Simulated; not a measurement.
Input and output of a zone-centre phonon calculation by perturbation theory on a 6-atom cell of ZrTiO₄ built on the anatase structure (a PAW code, PBEsol). Cell and atoms come from a relaxation with PBEsol.

```yaml
crystal:
  lattice:
    - [-1.9418732848, 1.9418732848, 5.0680362736]
    - [1.9418732848, -1.9418732848, 5.0680362736]
    - [1.9418732848, 1.9418732848, -5.0680362736]
  atoms:
    - { symbol: Ti, position: [0.0, 0.0, 0.0] }
    - { symbol: Zr, position: [0.75, 0.25, 0.5] }
    - { symbol: O, position: [0.9639657317, 0.4639657317, 0.5] }
    - { symbol: O, position: [0.1937025441, 0.1937025441, 0.0] }
    - { symbol: O, position: [0.5360342683, 0.0360342683, 0.5] }
    - { symbol: O, position: [0.8062974559, 0.8062974559, 0.0] }
kpoints:
  mp_grid: { grid: [8, 8, 8] }
hamiltonian:
  xc: pbesol
scf:
  occupations: { method: fixed }
phonons:
  method: dfpt
  dielectric: true
  qpoints: [[0, 0, 0]]
  rigid_motions: translations
```

The output follows, shortened, with numbered blanks.
```
Functional definition: PBEsol
Crystal: 6 atoms, lattice volume = 76.444 Å³
Basis set: ecut = 420 eV, 1517 PW (Γ)
Bands: 30, of which v1, the nominal top of the filled ones, is band 24 counted from 1 (23 counted from 0)
[1]
SCF 1 converged in 11 iterations: F = -8855.304887 eV  dr2 = 3.35e-11
SCF 1 converged in 5 iterations: F = -8855.290576 eV  dr2 = 3.48e-8
SCF converged after 11 iterations
Free energy (F): -8855.304887 eV
Fermi energy:    7.398634 eV
--- Phonons (Γ-DFPT): 10 representative perturbations + reference, on 260 of 512 k-points ---
[2]
  ε∞ (high-frequency dielectric tensor):
        5.814206     0.000000     0.000000
        0.000000     5.814206     0.000000
        0.000000     0.000000     5.110175
  Born effective charges Z* (e; rows j = field, columns β = displacement):
    site 0:
[3]
    site 1:
[4]
    site 2:
[5]
    site 3:
[6]
    site 4:
[7]
    site 5:
[8]
  ε∞ is read to err by 1.7e-2, Z* by 2.6e-2 e
  optical modes at Γ without the LO–TO term, one row a degenerate level:
      ω (cm⁻¹)  modes    IR ((D/Å)²/amu)
[9]
  optical modes at Γ + LO–TO along q̂ = [1.0000, 0.0000, 0.0000]:
      ω (cm⁻¹)  modes    IR ((D/Å)²/amu)
[10]
  optical modes at Γ + LO–TO along q̂ = [0.0000, 1.0000, 0.0000]: as above
  optical modes at Γ + LO–TO along q̂ = [0.0000, 0.0000, 1.0000]:
      ω (cm⁻¹)  modes    IR ((D/Å)²/amu)
[11]
```

Task: What stood in the gaps? They hold the Born charges, the frequencies, the symmetry found.

Result:
```
[1]
Symmetry: 8 space group operations
[2]
  Γ frequencies (cm⁻¹): -144.57 -144.57 0.00 0.00 0.00 134.24 134.24 235.73 235.73 310.88 395.09 402.10 402.10 472.98 494.08 577.91 654.98 654.98
[3]
         6.89153    0.00000    0.00000
         0.00000    6.89153    0.00000
         0.00000    0.00000    5.39876
[4]
         5.28160    0.00000    0.00000
         0.00000    5.28160    0.00000
         0.00000    0.00000    5.37067
[5]
        -5.57224    0.00000    0.00000
         0.00000   -1.18509    0.00000
         0.00000    0.00000   -2.41513
[6]
        -0.98303    0.00000    0.00000
         0.00000   -4.43277    0.00000
         0.00000    0.00000   -2.96959
[7]
        -1.18509    0.00000    0.00000
         0.00000   -5.57224    0.00000
         0.00000    0.00000   -2.41513
[8]
        -4.43277    0.00000    0.00000
         0.00000   -0.98303    0.00000
         0.00000    0.00000   -2.96959
[9]
       -144.57      2            88.8884
        134.24      2             0.0009
        235.73      2            45.9140
        310.88      1            18.9961
        395.09      1            40.8297
        402.10      2            57.9716
        472.98      1             0.0000
        494.08      1             3.7717
        577.91      1             0.0000
        654.98      2            20.1718
[10]
       -144.57      1            44.4442
        134.22      1             0.0021
        134.24      1             0.0005
        141.71      1             0.9378
        235.73      1            22.9570
        310.88      1            18.9961
        328.84      1             2.0500
        395.09      1            40.8297
        402.10      1            28.9858
        472.98      1             0.0000
        494.08      1             3.7717
        577.91      1             0.0000
        595.86      1            13.6131
        654.98      1            10.0859
        808.10      1            89.8704
[11]
       -144.57      2            88.8884
        134.24      2             0.0009
        235.73      2            45.9140
        336.19      1             0.3605
        402.10      2            57.9716
        472.98      1             0.0000
        485.79      1             0.5200
        577.91      1             0.0000
        654.98      2            20.1718
        703.62      1            62.7170
```

One optical level at Γ is imaginary (145i cm⁻¹, printed negative): the cell isn't a minimum and would distort. The clamped-ion dielectric constant comes out as 5.81 along x and y, 5.11 along z. Born charges, averaged over directions: Ti +6.39, Zr +5.31, O -3.06 to -2.80 e.

Command: `dft run input.yaml --threads 4 --pin off --max-ram 6451MiB --backend cpu --events-out ev --progress --plain --runs-dir out`.

Task: It ran on 4 threads of Arm Neoverse V2 (shared host), load about 0.3 per core. About how long did it take, and what peak of host memory did it reach?

Result: About 5.2 min, with a peak of 2.8 GiB.

Simulation only: spin-unpolarised, and no claim that this is the phase found in nature.
